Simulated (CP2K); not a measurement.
Crystal: CuO.

```
Cu O
1.0
     3.17953    0.00000    0.00000
    -1.58977    2.75356    0.00000
     0.00000    0.00000    4.43149
Cu O
2 2
Direct
  0.00000 0.00000 0.00000
  0.00000 0.00000 0.50000
  0.33333 0.66667 0.25000
  0.66667 0.33333 0.75000
```

Measurements of this composition are mostly on another form, of space group No. 15.

Base run:

```yaml
Program: CP2K 2026.2
Functional: PBE
Potentials_or_basis: POTENTIAL_UZH Cu GTH-PBE-q11, O GTH-PBE-q6; ccGRB-D basis
Density_cutoff: 9524 eV
k_mesh: 10 × 10 × 6
Occupations: fermi-dirac, width 0.05 eV
Spin: no spin polarisation
```

Its results: band gap on the k mesh none (metal or under the smearing width); pressure 12.2 GPa.

Q: The run is repeated on the same cell with these changes: potentials or basis from POTENTIAL_UZH Cu GTH-PBE-q11, O GTH-PBE-q6; ccGRB-D basis to POTENTIAL_UZH Cu GTH-PBE-q11, O GTH-PBE-q6; TZV2P-MOLOPT-PBE-GTH basis; basis sets from Cu ccGRB-D-q11, O ccGRB-D-q6 to Cu TZV2P-MOLOPT-PBE-GTH-q11, O TZV2P-MOLOPT-PBE-GTH-q6. What comes out?

A: Band gap on the k mesh none (metal or under the smearing width); pressure 8.9 GPa.

Caveats: the basis of atomic orbitals isn't converged, which shifts pressures, moduli and gaps; the run has no spin polarisation; semilocal functionals often make such compounds metallic where correlation or magnetic order opens a gap, which also shifts bond lengths.

Cost: of two timed runs behind this (inputs of 4 atoms), the shorter took 49 s of wall time and the longer 4.1 min, on 2 MPI ranks of Arm Neoverse N1. Launch command: `OMP_NUM_THREADS=1 mpirun -n 2 cp2k.psmp -i cuo_charges.inp -o cuo_charges.out`. The hosts were shared with other jobs, which can slow a run.
